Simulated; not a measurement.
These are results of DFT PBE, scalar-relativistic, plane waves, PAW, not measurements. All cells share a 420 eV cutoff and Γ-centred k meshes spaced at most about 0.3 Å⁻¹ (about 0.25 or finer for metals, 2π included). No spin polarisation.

Formation energies are uncorrected and refer to the elements' standard structures at the same level (O₂ as a molecule).

All energies are static (0 K, no zero-point motion). Larger cells and other orderings weren't all tried, so the list isn't exhaustive. The cell is a metal run without spin; a magnetic state may lie lower.

A search for Na2Nb2O gave 5 distinct relaxed structures. Coordination counts Na or Nb atoms around O (for each partner element, those within 1.25 times its shortest distance or 1.15 times the sum of covalent radii, where it is the nearest in units of that sum or under 1.3). Cells relaxed within their symmetry can be saddle points.

Question: What is the best candidate for Na2Nb2O?

Answer: The one with space group P-3m1 (No. 164), reached from: Li2SnN2 type (P-3m1). It has a = 3.321 Å, c = 10.500 Å, 20.1 Å³/atom, no gap on the mesh. Na is surrounded by 3 O at 2.22 Å, 3 Na at 2.96 Å and 6 Na at 3.32 Å; Nb has 3 Nb at 2.61 Å and 6 Nb at 3.32 Å; around O lie 6 Na at 2.22 Å. Its energy over the elements is −0.08 eV/atom. It lies below the elements, which doesn't yet make it stable against other compounds or structures. An observed structure of this formula, if there is one, may be missing.

Space group P-3m1 (No. 164). a = 3.321 Å, b = 3.321 Å, c = 10.500 Å, α = 90.00°, β = 90.00°, γ = 120.00°
| atom | site | symmetry | x | y | z |
| --- | --- | --- | --- | --- | --- |
| Na | 2d | 3m. | 0.6667 | 0.3333 | 0.8928 |
| Nb | 2d | 3m. | 0.6667 | 0.3333 | 0.4159 |
| O | 1a | -3m. | 0.0000 | 0.0000 | 0.0000 |

Question: How much higher is the P4/mmm structure with 19.1 Å³/atom and coordination O 6 (reached from: random cell)?

Answer: 133 meV/atom. It has no gap on its mesh.

Question: How much higher is the P-4m2 structure with 25.7 Å³/atom and coordination O 2 (reached from: random cell)?

Answer: 0.67 eV/atom. It has no gap on its mesh.
